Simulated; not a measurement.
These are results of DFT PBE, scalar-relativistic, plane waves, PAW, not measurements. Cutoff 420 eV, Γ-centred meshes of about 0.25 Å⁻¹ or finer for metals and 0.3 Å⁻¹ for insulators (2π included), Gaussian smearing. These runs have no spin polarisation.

All energies are static (0 K, no zero-point motion).

Compare these two cells of MoH₄Cl, each relaxed at this level.

1.

```
CELL_PARAMETERS angstrom
2.95288 0.00000 0.00000
-1.47644 2.55727 0.00000
0.00000 0.00000 16.84921
ATOMIC_POSITIONS crystal
H 0.00000 0.00000 0.48752
H 0.33333 0.66667 0.12400
H 0.33333 0.66667 0.24083
H 0.00000 0.00000 0.28199
Mo 0.00000 0.00000 0.18332
Cl 0.33333 0.66667 0.48794
```

2.

```
CELL_PARAMETERS angstrom
2.75087 0.00000 0.00000
0.00000 2.75087 0.00000
0.00000 0.00000 9.49684
ATOMIC_POSITIONS crystal
H 0.50000 0.00000 0.86658
H 0.00000 0.50000 0.13342
H 0.50000 0.00000 0.13342
H 0.00000 0.50000 0.86658
Mo 0.00000 0.00000 0.00000
Cl 0.50000 0.50000 0.50000
```

Question: Which would you expect to be lower, and how large is the difference?

Answer: Cell 1 is lower, by 66 meV/atom. Cell 1 has space group P3m1 (No. 156), 21.2 Å³/atom and no gap on its mesh; cell 2 has space group P4/mmm (No. 123), 12.0 Å³/atom and no gap. Counting Cl or H atoms around Mo (for each partner element, those within 1.25 times its shortest distance or 1.15 times the sum of covalent radii, where it is the nearest in units of that sum or under 1.3; a plus sign parts groups by distance over the sum of covalent radii), cell 1 has Mo 1+6 and cell 2 has Mo 8. Even the lower one lies +0.20 eV/atom against the reference forms of the elements (uncorrected), so neither is stable at this level. Both come from trial cells of a structure search, whose lowest cell (P1, 11.4 Å³/atom) lies 186 meV/atom below the lower of the two.

Weakly bound directions are ill-defined at this level, which has no dispersion term (P3m1, P4/mmm), and this can change margins and order among such cells. With hydrogen, zero-point motion can shift such differences by 10 meV/atom or more. Cells relaxed within their symmetry can be saddle points. Some structure types and database cells were kept out of the candidates from the start, so a known form may be missing.

Cost: 3 of the runs behind this (PBE cell relaxation; inputs of 6 atoms) took 13 to 70 s of wall time each, on 1 to 4 threads of Arm Neoverse V1. Launch command of the longest: `dft run input.yaml --threads 4 --pin off --max-ram 10240MiB --backend cpu --events-out ev --progress --plain --runs-dir out`. The hosts were shared with other jobs. The program was a development build.
